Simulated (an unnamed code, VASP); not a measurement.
# CoH6: VASP beside the unnamed code

```xyz
7
Lattice="-2.1945 2.1945 2.1945 2.1945 -2.1945 2.1945 2.1945 2.1945 -2.1945" Properties=species:S:1:pos:R:3 pbc="T T T"
Co    0.0000    0.0000    0.0000
H     1.7663    0.0000    0.0000
H     2.6227    0.0000    0.0000
H     0.0000    1.7663    0.0000
H     0.0000    2.6227    0.0000
H     0.0000    0.0000    1.7663
H     0.0000    0.0000    2.6227
```

Change from the starting cell: species swapped into the RhF6 type (Im-3m, No. 229).

Alike in both runs: task relaxation of cell and atoms; functional PBE; k mesh 12 × 12 × 12; occupations gaussian, width 0.1 eV; collinear spin.

```csv
,VASP,unnamed code
version,VASP 6.6.1,unnamed code
potentials or method,"VASP PAW PBE potentials, release 64 (Co, H)","scalar-relativistic, plane waves, PAW"
plane-wave cutoff (eV),600,420
valence electrons in the cell,15,23
```

|  | VASP | unnamed code | unnamed code less VASP |
| --- | --- | --- | --- |
| gap on the k mesh at the Fermi level, each at its own relaxed structure (eV) | none | none | - |
| net moment per atom (μB) | 0.20 | 0.20 | +0.001 |
| size of the moment on the site where the two differ most (μB) | 1.49 | 1.34 | -0.148 |
| relaxed volume (Å³/atom) | 6.22 | 6.21 | -0.017 |
| relaxed cell length with the largest relative difference (Å) | 3.839 | 3.836 | -0.0034 |

Site moments also hang on the region over which each program counts them. A gap of «none» marks a metal or a gap that the smearing closes. The two sets of potentials don't hold the same shells in valence.

How long it took:

- unnamed code: 24 s of wall time on 1 thread of an Intel Xeon 6975P-C (Granite Rapids), started by `dft run input.yaml --threads 1 --pin off --max-ram 2048MiB --backend cpu --events-out ev --progress --plain --runs-dir out`.

Each run was timed once on a shared host, so it is rough. The unnamed code's time covers its whole relaxation, of 6 steps. The unnamed code was a development build.
